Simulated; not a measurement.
# Energy ranking of In₂Te₂S structures

All numbers below come from DFT PBE, scalar-relativistic, plane waves, PAW. All cells share a 420 eV cutoff and Γ-centred k meshes spaced at most about 0.3 Å⁻¹ (about 0.25 or finer for metals, 2π included). No spin polarisation.

Energies over the elements count from the elements' standard structures at the same level, with no fitted energy shifts.

All energies are static (0 K, no zero-point motion). The comparison covers the computed candidates alone. For metals, differences of a few meV/atom aren't resolved. Weakly bound directions are ill-defined at this level, which has no dispersion term (P-3m1), and this can change margins and order among such cells. Spin–orbit coupling, which can matter for Te, is left out. The zero gap of P-6m2 may come from the functional, which often closes small gaps. The reference forms of S and Te are held partly by dispersion forces, which this level lacks.

Invented guesses were relaxed alike, and ends that match in structure were merged. ΔE counts from the first row. Coordination counts S or Te atoms around In (for each partner element, those within 1.25 times its shortest distance or 1.15 times the sum of covalent radii, where it is the nearest in units of that sum or under 1.3; a plus sign parts groups by distance over the sum of covalent radii). The ends were matched against large subsets of the Crystallography Open Database and the Materials Project, so a missing match doesn't prove that a structure is unreported.

| # | reached from | type and space group | atoms | Å³/atom | coordination | ΔE (meV/atom) | gap on mesh (eV) | in databases |
| --- | --- | --- | --- | --- | --- | --- | --- | --- |
| 1 | Nd2SeO2 type (P-3m1) | P-3m1 (No. 164) | 5 | 31.1 | In 3+3 | 0 | 0.00 | no match |
| 2 | Sr2ZnP2 type (P-6m2) | P-6m2 (No. 187) | 5 | 30.2 | In 6 | 278 | 0.00 | no match |
| 3 | Sm2MgPd2 type (P4/mbm) | P4/mbm (No. 127) | 10 | 29.4 | In 2+4 | 281 | 0.00 | no match |
| 4 | YFe2B2 type (I4/mmm) | I4/mmm (No. 139) | 5 | 29.4 | In 5 | 311 | 0.00 | no match |
| 5 | Bi2Te2Se type (R-3m) | R-3m (No. 166) | 5 | 28.0 | In 3 | 336 | 0.00 | no match |
| 6 | random cell | P4/mmm (No. 123) | 5 | 34.6 | In 2 | 520 | 0.00 | no match |

The lowest: Space group P-3m1 (No. 164), trigonal, a = 4.113 Å, c = 10.621 Å. In is surrounded by 3 Te at 2.88 Å and 3 S at 2.93 Å; around Te lie 3 In at 2.88 Å; S has 6 In at 2.93 Å. Its energy over the elements is −0.26 eV/atom. A negative formation energy is needed for stability but isn't enough: competing phases decide. An observed structure of this formula, if there is one, may be missing.

```cif
data_structure
_symmetry_space_group_name_H-M 'P 1'
_symmetry_Int_Tables_number 1
_cell_length_a 4.1133
_cell_length_b 4.1133
_cell_length_c 10.6210
_cell_angle_alpha 90.000
_cell_angle_beta 90.000
_cell_angle_gamma 120.000
_cell_volume 155.63
loop_
_atom_site_label
_atom_site_type_symbol
_atom_site_fract_x
_atom_site_fract_y
_atom_site_fract_z
_atom_site_occupancy
In1 In 0.66667 0.33333 0.83842 1
In2 In 0.33333 0.66667 0.16158 1
Te1 Te 0.66667 0.33333 0.31431 1
Te2 Te 0.33333 0.66667 0.68569 1
S1 S 0.00000 0.00000 0.00000 1
```

The second: Space group P-6m2 (No. 187), hexagonal, a = 4.672 Å, c = 7.993 Å. In has 3 Te at 3.25 Å, 3 S at 3.47 Å, 3 Te at 3.47 Å and 1 In at 3.63 Å; Te on its first site has 6 In at 3.25 Å; Te on its second site has 3 S at 2.70 Å and 6 In at 3.47 Å; S is surrounded by 3 Te at 2.70 Å and 6 In at 3.47 Å. Counting S or Te atoms around In, the first has In 3+3 and the second has In 6. Cells relaxed within their symmetry can be saddle points.

```cif
data_structure
_symmetry_space_group_name_H-M 'P-6m2'
_symmetry_Int_Tables_number 187
_cell_length_a 4.6716
_cell_length_b 4.6716
_cell_length_c 7.9932
_cell_angle_alpha 90.000
_cell_angle_beta 90.000
_cell_angle_gamma 120.000
_cell_volume 151.07
loop_
_atom_site_label
_atom_site_type_symbol
_atom_site_symmetry_multiplicity
_atom_site_Wyckoff_symbol
_atom_site_fract_x
_atom_site_fract_y
_atom_site_fract_z
_atom_site_occupancy
In1 In 2 g 0.00000 0.00000 0.72695 1
Te1 Te 1 f 0.66667 0.33333 0.50000 1
Te2 Te 1 c 0.33333 0.66667 0.00000 1
S1 S 1 e 0.66667 0.33333 0.00000 1
```

Some structure types and database cells were kept out of the candidates from the start, so a known form may be missing.
